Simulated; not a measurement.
# 5 guesses for Mg₃ZrN and where they end

The calculation used DFT PBE, scalar-relativistic, plane waves, PAW. All cells share a 420 eV cutoff and Γ-centred k meshes spaced at most about 0.3 Å⁻¹ (about 0.25 or finer for metals, 2π included). No spin polarisation in the final relaxations.

Each guess was relaxed in cell and atoms at zero pressure, within the symmetry of its start. All energies are static (0 K, no zero-point motion). Coordination counts Mg or Zr atoms around N (for each partner element, those within 1.25 times its shortest distance or 1.15 times the sum of covalent radii, where it is the nearest in units of that sum or under 1.3; a plus sign parts groups by distance over the sum of covalent radii).

```csv
guess,made from,start group,V start (Å³/atom),end group,V end (Å³/atom),coordination at the end,gap on mesh (eV),E over the lowest end (meV/atom)
1,random cell,P4/mmm,18.4,?,?,?,?,?
2,GaFe3As type,P-6m2,14.2,P-6m2,18.7,N 3,0,365
3,PrBRh3 type,Pm-3m,15.3,Pm-3m (antiperovskite),17.6,N 6,0,450
4,random cell,P6mm,18.7,P6mm,30.7,N 1+1,0,617
5,random cell,P4/mmm,15.4,P4/mmm,21.6,N 4,0,0
```

Guess 1 as it starts:

```yaml
crystal:
  lattice:
    - [5.37381, 0.00000, 0.00000]
    - [0.00000, 5.37381, 0.00000]
    - [0.00000, 0.00000, 3.19257]
  atoms:
    - { symbol: Mg, position: [0.00000, 0.50000, 0.00000] }
    - { symbol: Mg, position: [0.50000, 0.00000, 0.00000] }
    - { symbol: Mg, position: [0.50000, 0.50000, 0.00000] }
    - { symbol: Zr, position: [0.00000, 0.00000, 0.50000] }
    - { symbol: N, position: [0.50000, 0.50000, 0.50000] }
```

Problem. Predict the end of this guess and its energy over the lowest end.

Solution. It ends in space group P4/mmm (No. 123), with a = 5.369 Å, c = 3.706 Å, 21.4 Å³/atom and no gap. It lies 1.06 eV/atom over the lowest end, above guess 4 and so the highest of the set. Counting Mg or Zr atoms around N, this end has N 2 and the lowest (guess 5) has N 4.

```cif
data_structure
_symmetry_space_group_name_H-M 'P 1'
_symmetry_Int_Tables_number 1
_cell_length_a 5.3693
_cell_length_b 5.3693
_cell_length_c 3.7058
_cell_angle_alpha 90.000
_cell_angle_beta 90.000
_cell_angle_gamma 90.000
_cell_volume 106.83
loop_
_atom_site_label
_atom_site_type_symbol
_atom_site_fract_x
_atom_site_fract_y
_atom_site_fract_z
_atom_site_occupancy
Mg1 Mg 0.00000 0.50000 0.00000 1
Mg2 Mg 0.50000 0.00000 0.00000 1
Mg3 Mg 0.50000 0.50000 0.00000 1
Zr1 Zr 0.00000 0.00000 0.50000 1
N1 N 0.50000 0.50000 0.50000 1
```

Energies over the elements count from the elements' standard structures at the same level (N₂ as a molecule), with no fitted energy shifts.

Problem. Is the lowest end bound against the elements?

Solution. Yes: its formation energy is −0.30 eV/atom. It lies below the elements, which doesn't yet make it stable against other compounds or structures.

A magnetic state wasn't ruled out in cells without spin, among them P-6m2. Cells relaxed within their symmetry can be saddle points. A lower structure may well exist outside this small set. Some structure types and database cells were kept out of the candidates from the start, so a known form may be missing.

Run times: 5 of the runs behind this (PBE cell relaxation; inputs of 5 atoms) needed 12 s to 1.8 min of wall time each (median 42 s), on one thread of Arm Neoverse V1. Launch command: `dft run input.yaml --threads 1 --pin off --max-ram 2560MiB --backend cpu --events-out ev --progress --plain --runs-dir out`. The hosts were shared, and the program was a development build.
